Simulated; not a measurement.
## EuF2 in the MoSi2-type structure

Computed with an electronic-structure code (plane waves, PAW, 420 eV cutoff): PBE+U (U_eff = 6 eV on Eu 4f), scalar-relativistic, collinear spin, Γ-centred 10×10×10 mesh, 0.05 eV Gaussian smearing. The datasets are the program's generated set soft_2.

```cif
data_structure
_symmetry_space_group_name_H-M 'P 1'
_symmetry_Int_Tables_number 1
_cell_length_a 4.4601
_cell_length_b 4.4601
_cell_length_c 4.4601
_cell_angle_alpha 134.557
_cell_angle_beta 134.557
_cell_angle_gamma 66.220
_cell_volume 44.35
loop_
_atom_site_label
_atom_site_type_symbol
_atom_site_fract_x
_atom_site_fract_y
_atom_site_fract_z
_atom_site_occupancy
Eu1 Eu 0.00000 0.00000 0.00000 1
F1 F 0.34080 0.34080 0.00000 1
F2 F 0.65920 0.65920 0.00000 1
```

This is a trial structure; measured cells of the compound in the Crystallography Open Database are in space group Fm-3m.

Magnetic state: ferromagnetic, site spin moments Eu 6.79 μB.

Which orbitals make up the states within about 0.6 eV of each band edge?

Valence edge: Eu 4f 98 %. Conduction edge: Eu 5d 98 %. Shares are among the projected shells; the gap is 2.02 eV.

Density of states (tetrahedra, averaged over 0.4 eV; states/eV per cell of 3 atoms; energy in eV from the Fermi level; projections on Löwdin-orthogonalised atomic orbitals, summed over sites):

```tsv
E	total	F 2p	Eu 4f up	Eu 5d up	Eu 5d down	Eu 6s
-6.45	0.1	0.1	0.0	0.0	0.0	0.0
-6.05	3.1	2.6	0.0	0.2	0.1	0.1
-5.65	3.9	3.4	0.0	0.2	0.2	0.1
-5.25	5.2	4.7	0.1	0.2	0.1	0.1
-4.85	3.6	3.3	0.0	0.1	0.1	0.0
-4.45	5.9	5.5	0.1	0.1	0.1	0.0
-4.05	5.0	4.7	0.1	0.1	0.1	0.0
-3.65	3.0	2.9	0.1	0.0	0.0	0.0
-3.25	0.2	0.2	0.0	0.0	0.0	0.0
-2.85	0.0	0.0	0.0	0.0	0.0	0.0
-2.45	0.0	0.0	0.0	0.0	0.0	0.0
-2.05	0.0	0.0	0.0	0.0	0.0	0.0
-1.65	1.9	0.0	1.8	0.0	0.0	0.0
-1.25	15.3	0.3	14.9	0.0	0.0	0.0
-0.85	0.3	0.0	0.3	0.0	0.0	0.0
-0.45	0.0	0.0	0.0	0.0	0.0	0.0
-0.05	0.0	0.0	0.0	0.0	0.0	0.0
0.35	0.0	0.0	0.0	0.0	0.0	0.0
0.75	0.0	0.0	0.0	0.0	0.0	0.0
1.15	0.0	0.0	0.0	0.0	0.0	0.0
1.55	0.1	0.0	0.0	0.1	0.0	0.0
1.95	0.2	0.0	0.0	0.2	0.0	0.0
2.35	0.3	0.0	0.0	0.2	0.1	0.0
2.75	0.6	0.0	0.0	0.3	0.2	0.0
3.15	0.7	0.1	0.0	0.4	0.2	0.1
3.55	0.7	0.1	0.0	0.3	0.3	0.1
3.95	1.3	0.1	0.0	0.6	0.4	0.1
```

Formal charges Eu²⁺, F⁻ leave Eu²⁺ with an open 4f⁷ shell. A part-filled shell gives a gap only if something splits it: here on each such atom exchange fills one spin channel and leaves the other empty, so the half-filled shell acts almost as a closed one, and the gap is 2.02 eV.

The gap runs from the occupied 4f levels to the empty 5d band of the same element, so it moves with the U that sets the depth of the f levels.

Hund's first rule gives Eu²⁺ with 7 f electrons 7 unpaired spins, a spin moment of 7 μB; the run has 6.79 μB on Eu (atomic spheres) and 7.01 f electrons on orthogonalised orbitals. The moment is close to the ion's, so in this run the shell is localised and nearly fully polarised.

No spin–orbit coupling, a notable omission for heavy elements. The run wasn't fully tested for a lower electronic state. Site moments are of spin, integrated over atomic spheres.

Run time: the run behind this (3 atoms in its input, 2 SCF iterations) took 34 s of wall time on 2 threads of Arm Neoverse V2, with a peak memory of 0.8 GiB. The command was `dft run input.yaml --threads 2 --pin off --max-ram 2662MiB --backend cpu --events-out ev --progress --plain --runs-dir out`. The host was shared, so the time is rough. The program was a development build.
